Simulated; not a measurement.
# Na₂Ti₂Sb₂O: a scan of SCF settings

We look at Na₂Ti₂Sb₂O: a randomly packed, unrelaxed cell, with 7 atoms per cell.

```xyz
7
Lattice="4.4813 -0.1519 0.8620 0.1091 5.4705 0.1338 0.2200 0.4833 6.0519" Properties=species:S:1:pos:R:3 pbc="T T T"
Sb    4.3623    5.4847    5.7878
Sb    2.2235    3.9799    1.4963
Na    1.5537    1.7841    3.2417
Na    4.0262    0.4218    2.2886
Ti    3.9956    2.7301    5.9758
Ti    2.2932    4.4332    4.2748
O     0.1480    3.8766    0.6811
```

Numbers behind element symbols give the atom's place in this list.

Method: DFT, r2SCAN, PAW, plane waves, scalar-relativistic.

```
Plane-wave cutoff : 500 eV
k-point mesh      : 4×4×3 (Γ-centred)
Occupations       : Gaussian smearing, 0.05 eV
Valence electrons : 78
Spin              : off
```

The starting density is a sum of atomic densities corrected by a trained network, so it is already close to self-consistency.

A semilocal functional without U tends to delocalise d and f electrons, and can give a metal where the real compound is an insulator.

Launched as:
```sh
dft run input.yaml --threads 2 --pin off --max-ram 5120MiB --backend cpu --events-out ev --progress --plain --runs-dir out
```

Machine: 2 threads of Arm Neoverse V1 (shared host).

Each row changes the named settings. The search for lower states is off throughout, and rows that name a mixer don't switch to direct minimisation unless they say so. “A, then B” is a new run with the settings A changed by B. Counts include iterations that the program adds to test a close or to solve more bands, and some failed runs stop two short of their limit.

```csv
settings,iteration limit,outcome,wall time (s),result against the default run
default SCF settings,default,converged in 9 iterations,42,reference
density-residual threshold 1e-11 eV,default,converged in 14 iterations,44,the same free energy
"linear mixing, β 0.5, no preconditioner",80,cut off at the time limit after 47 iterations,710,cycles
direct minimisation,150,converged in 8 iterations,150,the same free energy
k-point mesh 2x2x2,80,converged in 10 iterations,16,"free energy shifted by +5.2 meV/atom, forces change by up to 0.413 eV/Å, pressure 5.4 GPa against 5.3"
"Anderson, β 1.0, backtracking line search",80,converged in 10 iterations,41,the same free energy
"Fermi–Dirac width 0.0005 eV, no switch to direct minimisation",80,converged in 11 iterations,39,"free energy shifted by +0.4 meV/atom, zero-width estimate shifted by -0.1 meV/atom, forces change by up to 0.016 eV/Å"
"linear mixing, β 0.9, no preconditioner",80,cut off at the time limit after 28 iterations,710,cycles
"linear mixing, β 0.05, no preconditioner",80,not converged after 80 iterations,170,slow
"linear mixing, β 0.05, no preconditioner, then mixing history raised to 8",80,converged in 22 iterations,60,the same free energy
"linear mixing, β 0.05, no preconditioner, then a switch to direct minimisation allowed after 20 iterations, with a limit of 80",80,converged in 25 iterations,140,the same free energy
"linear mixing, β 0.05, no preconditioner, then iteration limit raised to 200",200,converged in 159 iterations,320,the same free energy
"Broyden, β 0.3, preconditioner Kerker scaled by the density of states",80,converged in 16 iterations,48,the same free energy
```

With the default settings (MSR1 mixing, preconditioner LDOS) the run converges, with no gap on the k-mesh. At the default threshold and band count the same state takes 8 iterations at best (“direct minimisation”) and 159 at worst (“linear mixing, β 0.05, no preconditioner, then iteration limit raised to 200”). 3 of 13 runs gave no result.
